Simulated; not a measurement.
A relaxation computed with an electronic-structure code, from input to last step.

```yaml
crystal:
  lattice:
    - [2.3178460953, -2.4658106183, 0.0]
    - [2.3178460953, 2.4658106183, 0.0]
    - [-0.1616599896, 0.0, 4.3994812167]
  atoms:
    - { symbol: Al, position: [0.6666666667, 0.6666666667, 0.6666666667] }
    - { symbol: H, position: [0.2342898027, 0.432376864, 0.0990435306] }
    - { symbol: H, position: [0.432376864, 0.2342898027, 0.0990435306] }
    - { symbol: H, position: [0.0, 0.0, 0.5] }
basis:
  ecutwfc: 420
kpoints:
  mp_grid: { grid: [6, 6, 4] }
hamiltonian:
  xc: pbe
scf:
  occupations: { method: gaussian, width: 0.1 }
  lower_state_search: "off"
output:
  forces: true
  stress: true
  eigenvalues: true
relax:
  adjacent_minimum: "off"
  f_tol: 0.04
  max_steps: 70
  cell: { stress_tol: 0.4 }
```

```bash
dft run input.yaml --threads 1 --pin off --max-ram 2560MiB --backend cpu --events-out ev --progress --plain --runs-dir out
```

These are results of DFT PBE, scalar-relativistic, plane waves, PAW, not measurements.

Of 26 frames 10 are shown, positions in Å and forces in eV/Å; the SCF threshold varies from step to step. Steps run on the plane waves of an earlier cell, with a Pulay correction in the pressure. The basis is chosen afresh for the last frame, the zero of the energies, and at times for earlier ones too; energy and pressure step there, also at an unchanged geometry. Here that happened at steps 15 (-31 meV/atom, 1.1 GPa), 21 (-5 meV/atom, 0.3 GPa), 26 (-2 meV/atom, 0.0 GPa); the frames before carry an error of that size.

```xyz
4
Lattice="2.3178 -2.4658 0.0000 2.3178 2.4658 0.0000 -0.1617 0.0000 4.3995" Properties=species:S:1:pos:R:3:forces:R:3 pbc="T T T" step=1 free_energy_over_end_meV_per_atom=510.90 pressure_GPa=-5.11
Al    2.9827    0.0000    2.9330    0.0824    0.0000   -0.4953
H     1.5292    0.4884    0.4357   -0.2399   -2.9766    0.1637
H     1.5292   -0.4884    0.4357   -0.2399    2.9766    0.1637
H    -0.0808    0.0000    2.1997    0.3974    0.0000    0.1679
4
Lattice="2.2374 -2.1414 -0.1916 2.2374 2.1414 -0.1916 -0.5197 0.0000 4.7501" Properties=species:S:1:pos:R:3:forces:R:3 pbc="T T T" step=4 free_energy_over_end_meV_per_atom=264.14 pressure_GPa=-1.32
Al    2.8450    0.0000    2.7177   -0.0923    0.0000    0.2258
H     1.2117    0.4013    0.3969   -0.0328   -0.9382    0.0239
H     1.2117   -0.4013    0.3969   -0.0328    0.9382    0.0239
H    -0.0112    0.0000    2.4604    0.1579    0.0000   -0.2734
4
Lattice="2.1115 -1.8596 -0.2895 2.1115 1.8596 -0.2895 -0.6968 0.0000 5.3257" Properties=species:S:1:pos:R:3:forces:R:3 pbc="T T T" step=7 free_energy_over_end_meV_per_atom=172.57 pressure_GPa=1.30
Al    2.6116    0.0000    2.9962    0.1651    0.0000   -0.0867
H     1.1069    0.3721    0.4955    0.0402    0.3870    0.0443
H     1.1069   -0.3721    0.4955    0.0402   -0.3870    0.0443
H    -0.1456    0.0000    2.5090   -0.2456    0.0000   -0.0019
4
Lattice="2.1320 -1.6758 -0.2970 2.1320 1.6758 -0.2970 -0.7124 0.0000 5.7631" Properties=species:S:1:pos:R:3:forces:R:3 pbc="T T T" step=9 free_energy_over_end_meV_per_atom=124.63 pressure_GPa=1.20
Al    2.7276    0.0000    3.2393    0.0824    0.0000    0.0399
H     1.0965    0.3737    0.5972    0.0152    0.1863   -0.0113
H     1.0965   -0.3737    0.5972    0.0152   -0.1863   -0.0113
H    -0.2075    0.0000    2.6395   -0.1126    0.0000   -0.0171
4
Lattice="2.2684 -1.3405 -0.2698 2.2684 1.3405 -0.2698 -0.6703 0.0000 6.3131" Properties=species:S:1:pos:R:3:forces:R:3 pbc="T T T" step=12 free_energy_over_end_meV_per_atom=65.78 pressure_GPa=3.65
Al    3.0357    0.0000    3.6757   -0.1660    0.0000    0.0497
H     1.1726    0.3674    0.6469   -0.0139    0.6496    0.0074
H     1.1726   -0.3674    0.6469   -0.0139   -0.6496    0.0074
H    -0.2469    0.0000    2.9268    0.1939    0.0000   -0.0646
4
Lattice="2.3454 -1.3711 -0.1325 2.3454 1.3711 -0.1325 -0.4151 0.0000 6.4210" Properties=species:S:1:pos:R:3:forces:R:3 pbc="T T T" step=15 free_energy_over_end_meV_per_atom=22.58 pressure_GPa=0.99
Al    3.2135    0.0000    3.9189   -0.0176    0.0000   -0.0269
H     1.2324    0.3766    0.7444   -0.0010   -0.1561   -0.0004
H     1.2324   -0.3766    0.7444   -0.0010    0.1561   -0.0004
H     0.0094    0.0000    3.0021    0.0196    0.0000    0.0277
4
Lattice="2.3492 -1.3672 -0.1797 2.3492 1.3672 -0.1797 -0.5050 0.0000 7.0660" Properties=species:S:1:pos:R:3:forces:R:3 pbc="T T T" step=18 free_energy_over_end_meV_per_atom=9.16 pressure_GPa=0.31
Al    3.2015    0.0000    4.2338   -0.0051    0.0000   -0.0206
H     1.1955    0.3742    0.7778   -0.0006    0.0007   -0.0016
H     1.1955   -0.3742    0.7778   -0.0006   -0.0007   -0.0016
H    -0.0172    0.0000    3.3747    0.0065    0.0000    0.0238
4
Lattice="2.3489 -1.3656 -0.1912 2.3489 1.3656 -0.1912 -0.5268 0.0000 7.4934" Properties=species:S:1:pos:R:3:forces:R:3 pbc="T T T" step=20 free_energy_over_end_meV_per_atom=7.55 pressure_GPa=0.01
Al    3.1951    0.0000    4.4799   -0.0006    0.0000   -0.0225
H     1.1865    0.3743    0.8015   -0.0004    0.0018    0.0006
H     1.1865   -0.3743    0.8015   -0.0004   -0.0018    0.0006
H    -0.0233    0.0000    3.6339    0.0015    0.0000    0.0213
4
Lattice="2.3525 -1.3695 -0.1943 2.3525 1.3695 -0.1943 -0.5329 0.0000 7.9223" Properties=species:S:1:pos:R:3:forces:R:3 pbc="T T T" step=23 free_energy_over_end_meV_per_atom=1.85 pressure_GPa=0.08
Al    3.1986    0.0000    4.7610    0.0034    0.0000    0.0029
H     1.1851    0.3741    0.8025   -0.0003   -0.0013    0.0037
H     1.1851   -0.3741    0.8025   -0.0003    0.0013    0.0037
H    -0.0229    0.0000    3.9279   -0.0028    0.0000   -0.0102
4
Lattice="2.3531 -1.3692 -0.1983 2.3531 1.3692 -0.1983 -0.5406 0.0000 8.2319" Properties=species:S:1:pos:R:3:forces:R:3 pbc="T T T" step=26 free_energy_over_end_meV_per_atom=0.00 pressure_GPa=0.06
Al    3.2059    0.0000    4.8925    0.0031    0.0000    0.0144
H     1.1755    0.3741    0.8732   -0.0001   -0.0055   -0.0004
H     1.1755   -0.3741    0.8732   -0.0001    0.0055   -0.0004
H    -0.0198    0.0000    4.0668   -0.0029    0.0000   -0.0136
```

The start is a random arrangement. At the end the space group is Cm (tolerance 0.05 Å).

The run took 17 s on 1 thread of AMD EPYC 9B45 (Zen 5) (shared host), peak memory 0.37 GiB.

The k mesh is coarse. The cell holds molecules, and where no dispersion correction was added their binding is poorly described.